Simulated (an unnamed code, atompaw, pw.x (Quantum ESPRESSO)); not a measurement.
## pw.x on bcc K: one setting changed

Potential: PAW, atompaw 4.2.0.5, PBE; core [Ne], reference 3s2 3p6 4s0.75 4p0.25; waves: 3s (bound): rc 1.50 bohr; 4s (bound): rc 3.00 bohr; 3p (bound): rc 2.40 bohr; 4p (bound): rc 3.00 bohr; 3d channel at 0.05 Ry: rc 3.00 bohr; local part: bessel scheme, radius 2.65 bohr; core correction: smooth core density matched at 2.60 bohr; augmentation: sinc compensation charge, radius 2.20 bohr; PAW radius 3.00 bohr; waves and projectors: custom rrkj gramschmidtortho.

The reference run (k-mesh 9³, cutoffs 40/400 Ry, Fermi–Dirac 0.01 Ry, mixing_beta 0.4, conv_thr 1e-9, no spin) gives -0.01 GPa at 74.315 Å³/atom, where all-electron LAPW gives -0.01 GPa. This run, with its own iteration cap, changes input_dft to pbee, a wrong or extreme entry chosen on purpose.

```
&control
  calculation='scf', prefix='x', pseudo_dir='./', outdir='./tmp', tstress=.true., disk_io='none'
/
&system
  ibrav=0, nat=1, ntyp=1, ecutwfc=40, ecutrho=400, nbnd=12,
  occupations='smearing', smearing='fd', degauss=0.01, input_dft='pbee'
/
&electrons
  conv_thr=1e-09, mixing_beta=0.4, electron_maxstep=70
/
ATOMIC_SPECIES
K 1.0 K.UPF
CELL_PARAMETERS angstrom
  -2.64853366 2.64853366 2.64853366
  2.64853366 -2.64853366 2.64853366
  2.64853366 2.64853366 -2.64853366
ATOMIC_POSITIONS crystal
K 0.0000 0.0000 0.0000
K_POINTS automatic
9 9 9 0 0 0
```

```bash
pw.x < K.scf.in > K.scf.out
```

Problem. How does the run end?

Solution. It converges in 12 iterations; the free energy moves by +858.55 eV/atom and the pressure by +4.85 GPa. The name is a misspelling that pw.x reads only in part, so most of exchange and correlation is missing and the result is not meaningful.

```
Exchange-correlation= PBEE
     Message from routine setup:
     using ibrav=0 with symmetry is DISCOURAGED, use correct ibrav instead
     lattice parameter (alat)  =       8.6689  a.u.
     unit-cell volume          =     501.5025 (a.u.)^3
     number of electrons       =         9.00
     number of Kohn-Sham states=           12
     kinetic-energy cutoff     =      40.0000  Ry
     charge density cutoff     =     400.0000  Ry
     scf convergence threshold =      1.0E-09
     Exchange-correlation= PBEE
     number of k points=    35  Fermi-Dirac smearing, width (Ry)=  0.0100
     iteration #  1     ecut=    40.00 Ry     beta= 0.40
     total energy              =     -49.11446821 Ry
     estimated scf accuracy    <       1.43773744 Ry
     iteration #  2     ecut=    40.00 Ry     beta= 0.40
     total energy              =     -49.89555422 Ry
     estimated scf accuracy    <       0.05112041 Ry
     iteration #  3     ecut=    40.00 Ry     beta= 0.40
     total energy              =     -49.90860928 Ry
     estimated scf accuracy    <       0.02002152 Ry
     [... 6 iterations left out ...]
     iteration # 10     ecut=    40.00 Ry     beta= 0.40
     total energy              =     -49.91079076 Ry
     estimated scf accuracy    <       0.00000001 Ry
     iteration # 11     ecut=    40.00 Ry     beta= 0.40
     total energy              =     -49.91079076 Ry
     estimated scf accuracy    <          1.8E-09 Ry
     iteration # 12     ecut=    40.00 Ry     beta= 0.40
     the Fermi energy is     7.6153 ev
!    total energy              =     -49.91079076 Ry
     estimated scf accuracy    <          7.8E-12 Ry
     smearing contrib. (-TS)   =      -0.00329293 Ry
     convergence has been achieved in  12 iterations
          total   stress  (Ry/bohr**3)                   (kbar)     P=       48.42
     Message from routine punch:
     Nothing written, as per user request (disk_io='none')
```

The run took about 18 s on one core of a shared server CPU.

The version of Quantum ESPRESSO was 7.5.
